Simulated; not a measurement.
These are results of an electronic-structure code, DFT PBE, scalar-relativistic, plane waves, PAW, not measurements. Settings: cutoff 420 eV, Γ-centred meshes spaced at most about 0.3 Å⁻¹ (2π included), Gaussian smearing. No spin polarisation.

Temperature and zero-point effects are left out.

Two forms of Cd5Te2Se3 were relaxed alike.

A.

```cif
data_structure
_symmetry_space_group_name_H-M 'I-4m2'
_symmetry_Int_Tables_number 119
_cell_length_a 4.5061
_cell_length_b 4.5061
_cell_length_c 31.7577
_cell_angle_alpha 90.000
_cell_angle_beta 90.000
_cell_angle_gamma 90.000
_cell_volume 644.85
loop_
_atom_site_label
_atom_site_type_symbol
_atom_site_symmetry_multiplicity
_atom_site_Wyckoff_symbol
_atom_site_fract_x
_atom_site_fract_y
_atom_site_fract_z
_atom_site_occupancy
Cd1 Cd 4 e 0.50000 0.50000 0.20264 1
Cd2 Cd 4 e 0.50000 0.50000 0.40585 1
Cd3 Cd 2 b 0.50000 0.50000 0.00000 1
Te1 Te 4 f 0.00000 0.50000 0.35159 1
Se1 Se 2 d 0.50000 0.00000 0.25000 1
Se2 Se 4 f 0.50000 0.00000 0.45306 1
```

B.

```cif
data_structure
_symmetry_space_group_name_H-M 'I-4m2'
_symmetry_Int_Tables_number 119
_cell_length_a 4.5100
_cell_length_b 4.5100
_cell_length_c 31.7057
_cell_angle_alpha 90.000
_cell_angle_beta 90.000
_cell_angle_gamma 90.000
_cell_volume 644.90
loop_
_atom_site_label
_atom_site_type_symbol
_atom_site_symmetry_multiplicity
_atom_site_Wyckoff_symbol
_atom_site_fract_x
_atom_site_fract_y
_atom_site_fract_z
_atom_site_occupancy
Cd1 Cd 4 e 0.50000 0.50000 0.29687 1
Cd2 Cd 4 e 0.00000 0.00000 0.39102 1
Cd3 Cd 2 a 0.00000 0.00000 0.00000 1
Te1 Te 4 f 0.00000 0.50000 0.44547 1
Se1 Se 4 f 0.50000 0.00000 0.34386 1
Se2 Se 2 c 0.00000 0.50000 0.25000 1
```

Question: Which placement of the atoms is lower in energy, and by how much?

Answer: They are level within the accuracy (2 meV/atom apart, with B the lower in these runs). The two share one framework of sites and differ in which element sits where. A has Te and Se ordered on zinc blende sites, space group I-4m2 (No. 119), 32.2 Å³/atom and a gap of 0.39 eV on its mesh; B has Te and Se ordered on zinc blende sites, space group I-4m2 (No. 119), 32.2 Å³/atom and a gap of 0.37 eV. Counting Se or Te atoms around Cd (for each partner element, those within 1.25 times its shortest distance or 1.15 times the sum of covalent radii, where it is the nearest in units of that sum or under 1.3), A and B both have Cd 4. Both come from invented guesses.

Spin–orbit coupling, which can matter for Te, is left out. Kohn–Sham gaps at this level usually fall short of measured ones. The missing spin–orbit coupling can work the other way here. Cells relaxed within their symmetry can be saddle points.
